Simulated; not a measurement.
A Be vacancy in zincblende BeSe, 63 atoms, charge −2

All numbers come from an electronic-structure code (PAW, plane waves, no spin–orbit coupling) at the single k point (¼, ¼, ¼) without its symmetry partners. The atoms were relaxed with PBEsol in a fixed cell; other functionals are single points on those atoms unless said otherwise. The valence top and gap of the host come from its small cell on a dense mesh, with the band extrema sought between the mesh points, lined up by the mean potential, PBEsol gap 2.47 eV, HSE06 gap 3.44 eV. The charge correction uses an assumed dielectric constant of 7.

Cell: a = 10.258 Å, b = 10.258 Å, c = 10.258 Å, α = 90.00°, β = 90.00°, γ = 90.00°.

Nearest atoms after relaxation, from the placed atom (for vacancies from the middle of the vacant sites): Se at 2.17 Å, Se at 2.18 Å, Se at 2.18 Å, Se at 2.18 Å, Be at 3.57 Å, Be at 3.57 Å, Be at 3.57 Å, Be at 3.58 Å.

Chemical potentials μ are those of reference phases of the elements at zero temperature by the same functional (the usual solids, diamond for C, grey Sn, and the molecules H2, N2, O2, F2, Cl2, Br2 and S8).

```csv
functional,E(defect) − E(host) − Σ nμ + q·E_VBM (eV),monopole (eV),alignment (eV),formation energy at E_F = VBM (eV),moment (μB),"wall time, shared host"
PBEsol,3.77,1.14,0.01,4.92,0 (no spin),40 s on 8 threads of Platinum 8259CL (relaxation)
HSE06,4.96,1.14,0.03,6.13,0 (no spin),4.1 min on 8 threads of Platinum 8259CL
```

Question: How does the monopole term follow by hand for this cubic cell?

Answer: q²·α·e²/(4πε₀)/(2εL) with the Madelung constant α = 2.837 and e²/4πε₀ = 14.40 eV·Å: 4 × 2.837 × 14.40 / (2 × 7 × 10.258) = 1.14 eV.

HSE06 one-electron levels near the gap (the ten most localised at most), from the host's valence top, not corrected for the charge's images:

```csv
level (eV),spin,filling,atoms sharing it,element of the atom with most weight
-0.19,both,2.00,4.3,Se
0.15,both,2.00,7.6,Se
0.16,both,2.00,7.6,Se
```

All elements are taken at their own reference at once; growth conditions shift these energies, within the limits that competing phases set.

One k point and a cell of this size can leave errors of several tenths of an eV in such numbers.
